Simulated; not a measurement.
Method: DFT PBE, scalar-relativistic, plane waves, PAW. Settings: cutoff 420 eV, Γ-centred meshes spaced at most about 0.3 Å⁻¹, and about 0.25 Å⁻¹ or finer for metals (2π included), Gaussian smearing. Collinear spin in cells that started with moments and kept them past the coarse steps, no spin elsewhere.

Temperature and zero-point effects are left out.

Two forms of GaO5 were relaxed alike.

A. (site moments O 0.2 (×4) μB) Space group P-43m (No. 215), cubic, a = 4.103 Å. Around Ga lie 4 O at 1.88 Å; O on a site of symmetry -43m has 4 O at 1.68 Å; around O on a site of symmetry 3m lie 1 O at 1.68 Å and 1 Ga at 1.88 Å.

B. (site moments O 1.3 (×4), 1.1 μB) Space group I4/m (No. 87), tetragonal, a = 6.087 Å, c = 3.962 Å. Ga has 6 O at 1.96–1.98 Å; O on a site of symmetry m has 1 Ga at 1.96 Å; O on a site of symmetry 4/m has 2 Ga at 1.98 Å.

**Question.** Which would you expect to be lower, and how large is the difference?

**Answer.** B is lower, by 66 meV/atom. A has space group P-43m (No. 215), 11.5 Å³/atom and no gap on its mesh; B has space group I4/m (No. 87), 12.2 Å³/atom and no gap. Counting O atoms around Ga (those within 1.25 times the shortest such distance or 1.15 times the sum of covalent radii, 1.27 where that leaves under three), A has Ga 4 and B has Ga 6. Even the lower one lies +0.74 eV/atom against the reference forms of the elements (uncorrected), so neither is stable at this level. Both come from invented guesses.

Weakly bound directions are ill-defined at this level, which has no dispersion term (I4/m), and this can change margins and order among such cells. Another magnetic order may lie lower. Cells relaxed within their symmetry can be saddle points.

The preference for B probably reflects the exchange of stretched O–O contacts for more Ga–O bonding. In A, one oxygen sits among four others at 1.68 Å, well beyond a normal peroxide single bond. Oxygen's 2s and 2p orbitals are enough for four sigma bonds, but the length of these contacts suggests that each is weak. B has no O–O contact as short as its Ga–O bonds, and so neither peroxide nor superoxide units.

Gallium can supply only three valence electrons, far too few to turn all five oxygens into oxide ions. The large oxygen moments in B therefore suggest unpaired holes in the O 2p shell rather than an unusual oxidation state of gallium. This also explains why both forms lie above the elements although Ga–O bonds are strong: much of the oxygen is neither fully reduced nor paired as in O₂. The ordering thus ranks two unfavourable bonding patterns, and separation into Ga₂O₃ and O₂ would be the expected outcome at this composition.

Timing: of two of the runs behind this (PBE cell relaxation; inputs of 6 atoms), the shorter took 3.6 min of wall time and the longer 6.2 min, on one thread of Intel Xeon at 2.5 GHz (Skylake/Cascade Lake). Launch command: `dft run input.yaml --threads 1 --pin off --max-ram 2560MiB --backend cpu --events-out ev --progress --plain --runs-dir out`. The hosts were shared with other jobs. The program was a development build.
